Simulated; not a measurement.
A trial cell of Al2InSb3, before relaxation:

```
CELL_PARAMETERS angstrom
-2.05387 2.05387 8.71384
2.05387 -2.05387 8.71384
2.05387 2.05387 -8.71384
ATOMIC_POSITIONS crystal
Al 0.66667 0.66667 0.00000
Al 0.33333 0.33333 0.00000
In 0.00000 0.00000 0.00000
Sb 0.58333 0.08333 0.50000
Sb 0.25000 0.75000 0.50000
Sb 0.91667 0.41667 0.50000
```

Method: DFT PBE, scalar-relativistic, plane waves, PAW. Cutoff 420 eV, Gaussian smearing, Γ-centred meshes. Cell and atoms relax first on a coarse mesh and then on a converged one. In between, the cell is made exact in the group found at 0.06 Å. The steps can't lower the symmetry of their start. No spin polarisation.

A guess keeps its type if space group and coordination stay and the shape of the cell changes little (axis ratios within about 15 %, angles within 6°); the volume may change.

Task: Will the relaxed cell still be of the starting type?

Result: It keeps its type. The symmetry stays I-4m2 (No. 119). The volume per atom grows by 31.0 %, from 24.5 to 32.1 Å³. The shortest distance goes from 2.52 Å (Al–Sb and In–Sb) to 2.71 Å (Al–Sb). The ratio c/a of the conventional cell changes by a factor of 1.00. Counting neighbours within 15 % of an atom's shortest distance, the start has Al 4, In 4, Sb 4 and the end Al 4, In 4, Sb 4.

The last run used a 12×12×12 mesh for its 6-atom cell and Gaussian smearing of 0.02 eV. Spin–orbit coupling, which can matter for Sb, is left out. Symmetry constrained the relaxation, so the result can be a saddle point.

Wall-clock times with 6 atoms in the input, where recorded: PBE single point, 25 s; PBE cell relaxation (2 runs), 3.8 to 13 min each. They ran on one thread of Intel Xeon at 2.5 GHz (Skylake/Cascade Lake). Launch command: `dft run input.yaml --threads 1 --pin off --max-ram 2560MiB --backend cpu --events-out ev --progress --plain --runs-dir out`. This isn't a like-for-like benchmark. The hosts were shared, and the program was a development build.
